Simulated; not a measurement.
**Equation of state of nickel, diamond**

Computed with DFT, BLYP, plane waves (420 eV) with PAW, scalar-relativistic. The PAW files were generated under PBE, with cores re-solved for the functional.

The cell is scaled uniformly from the relaxed one, with fractional coordinates and shape fixed. Energies are extrapolated to zero smearing, pressures are those at the given smearing. Magnetic state: spin not included. It is not the lowest magnetic state of this structure.

```json
{"V (Å³/atom)": "15.343", "E − E₀ (meV/atom)": "73.7", "P (GPa)": "13.49"}
{"V (Å³/atom)": "16.040", "E − E₀ (meV/atom)": "29.0", "P (GPa)": "7.91"}
{"V (Å³/atom)": "16.737", "E − E₀ (meV/atom)": "6.0", "P (GPa)": "3.50"}
{"V (Å³/atom)": "17.435", "E − E₀ (meV/atom)": "0.0", "P (GPa)": "0.01"}
{"V (Å³/atom)": "18.132", "E − E₀ (meV/atom)": "7.5", "P (GPa)": "-2.75"}
{"V (Å³/atom)": "18.830", "E − E₀ (meV/atom)": "25.7", "P (GPa)": "-4.92"}
{"V (Å³/atom)": "19.527", "E − E₀ (meV/atom)": "52.1", "P (GPa)": "-6.63"}
```

Fit a third-order Birch-Murnaghan equation.

V₀ = 17.37 Å³/atom, B₀ = 78 GPa, B₀′ = 4.9.

Time and hardware: 7 timed runs behind this (BLYP equation of state; inputs of 2 atoms) needed 2.9 to 4.9 s of wall time each (median 3.4 s), on 2 threads of AMD EPYC 7R43 (Zen 3). The hosts were shared with other jobs. The program was a development build.
